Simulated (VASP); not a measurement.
A run of VASP 6.6.1:

INCAR

```
SYSTEM = SnPt3
PREC     = Accurate       ! precision mode
ENCUT    = 520            ! plane-wave cutoff, eV
EDIFF    = 1E-6           ! SCF threshold, eV
ISMEAR   = 1              ! smearing method
SIGMA    = 0.016          ! smearing width, eV
LREAL    = .FALSE.        ! projectors in reciprocal space
LASPH    = .TRUE.         ! aspherical terms in the spheres
NELM     = 100            ! most SCF steps
ALGO     = Fast           ! electronic algorithm
ISIF     = 2              ! what is computed and relaxed
LWAVE    = .FALSE.        ! write WAVECAR
LCHARG   = .FALSE.        ! write CHGCAR
GGA      = PE             ! functional
NBANDS   = 30             ! bands
```

The input KPOINTS:

```
regular mesh
0
G
  7 7 7
  0 0 0
```

Contents of POSCAR:

```
SnPt3
1.0
    3.9408280000      0.0000000000      0.0000000000
    0.0000000000      3.9408280000      0.0000000000
    0.0000000000      0.0000000000      3.9408280000
Sn Pt
1 3
Direct
    0.0000000000      0.0000000000      0.0000000000
    0.0000000000      0.5000000000      0.5000000000
    0.5000000000      0.0000000000      0.5000000000
    0.5000000000      0.5000000000      0.0000000000
```

Potentials or basis: VASP PAW PBE potentials, release 64 (Sn_d, Pt).

Run with:

```sh
$ cat potpaw_PBE.64/Sn_d/POTCAR potpaw_PBE.64/Pt/POTCAR > POTCAR
$ mpirun -np 1 vasp_std > vasp.out
```

Hardware: 1 thread of Intel(R) Xeon(R) 6975P-C (Granite Rapids), with other jobs on the host.

Problem. Estimate the wall time of this run.

Solution. Run time: 20 s on 1 thread of Intel(R) Xeon(R) 6975P-C (Granite Rapids), on a shared host, peak memory 0.17 GiB. Counts: scf iterations 14, k points 20.
